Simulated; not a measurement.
All numbers below come from DFT PBE, scalar-relativistic, plane waves, PAW. Settings: cutoff 420 eV, Γ-centred meshes spaced at most about 0.3 Å⁻¹, and about 0.25 Å⁻¹ or finer for metals (2π included), Gaussian smearing. No spin polarisation.

Each guess is relaxed in cell and atoms at zero pressure, on a coarse mesh first where it starts far from rest and then on a converged one. The steps can't lower the symmetry of the start, but it can rise. Energies are static (0 K, no zero-point motion).

Two unrelaxed guesses for BeSe₅:

A.

```cif
data_structure
_symmetry_space_group_name_H-M 'P4/mmm'
_symmetry_Int_Tables_number 123
_cell_length_a 3.3383
_cell_length_b 3.3383
_cell_length_c 14.1410
_cell_angle_alpha 90.000
_cell_angle_beta 90.000
_cell_angle_gamma 90.000
_cell_volume 157.59
loop_
_atom_site_label
_atom_site_type_symbol
_atom_site_symmetry_multiplicity
_atom_site_Wyckoff_symbol
_atom_site_fract_x
_atom_site_fract_y
_atom_site_fract_z
_atom_site_occupancy
Be1 Be 1 c 0.50000 0.50000 0.00000 1
Se1 Se 2 h 0.50000 0.50000 0.33448 1
Se2 Se 2 g 0.00000 0.00000 0.17599 1
Se3 Se 1 b 0.00000 0.00000 0.50000 1
```

B.

```cif
data_structure
_symmetry_space_group_name_H-M 'P6/mmm'
_symmetry_Int_Tables_number 191
_cell_length_a 6.1222
_cell_length_b 6.1222
_cell_length_c 4.7223
_cell_angle_alpha 90.000
_cell_angle_beta 90.000
_cell_angle_gamma 120.000
_cell_volume 153.28
loop_
_atom_site_label
_atom_site_type_symbol
_atom_site_symmetry_multiplicity
_atom_site_Wyckoff_symbol
_atom_site_fract_x
_atom_site_fract_y
_atom_site_fract_z
_atom_site_occupancy
Be1 Be 1 a 0.00000 0.00000 0.00000 1
Se1 Se 2 c 0.33333 0.66667 0.00000 1
Se2 Se 3 g 0.50000 0.00000 0.50000 1
```

Question: Do they relax into the same structure? If not, which is lower?

Answer: No. A ends lower, by 0.35 eV/atom. A: P4/mmm at 26.3 Å³/atom → P4/mmm at 19.8 Å³/atom; B: P6/mmm at 25.5 Å³/atom → P6/mmm at 26.6 Å³/atom. Counting Se atoms around Be (those within 1.25 times the shortest such distance or 1.15 times the sum of covalent radii, 1.27 where that leaves under three; the shortest distance is added where it exceeds 1.18 times the sum of covalent radii), the end of A has Be 8 from 2.6 Å and the end of B has Be 18 from 4.0 Å. The end of A holds Se–Se pairs (shortest 2.49 Å); in the end of B the shortest Se–Se distance is 2.73 Å, near bonding range too. End of A. Conventional cell: a = 3.238 Å, c = 11.330 Å. Be has 8 Se at 2.61 Å; Se on a site of symmetry 4mm is surrounded by 4 Se at 2.90 Å and 4 Se at 3.24 Å; Se on a second site of symmetry 4mm has 1 Se at 2.49 Å and 4 Be at 2.61 Å; 1 more site not described. End of B. Conventional cell: a = 7.243 Å, c = 3.512 Å. Be is surrounded by 2 Be at 3.51 Å and 18 Se at 4.02–4.18 Å (long against the sum of covalent radii); Se on a site of symmetry -6m2 is surrounded by 6 Se at 2.73 Å; Se on a site of symmetry mmm is surrounded by 4 Se at 2.73 Å, 6 Se at 3.51–3.62 Å and 4 Be at 4.02 Å.

Ends held by symmetry can be saddle points. Neither end is the lowest form computed: that has space group R-3m (No. 166) and lies 283 meV/atom below the better end. Even the lowest of the cells shown lies +0.47 eV/atom against the elements. Weakly bound directions are ill-defined at this level, which has no dispersion term (P4/mmm), and this can change margins and order among such cells. Be atoms have no neighbour within bonding distance in P6/mmm, so such a cell has in effect fallen apart. Some types were kept out of the candidates beforehand, so the set may lack a known form.
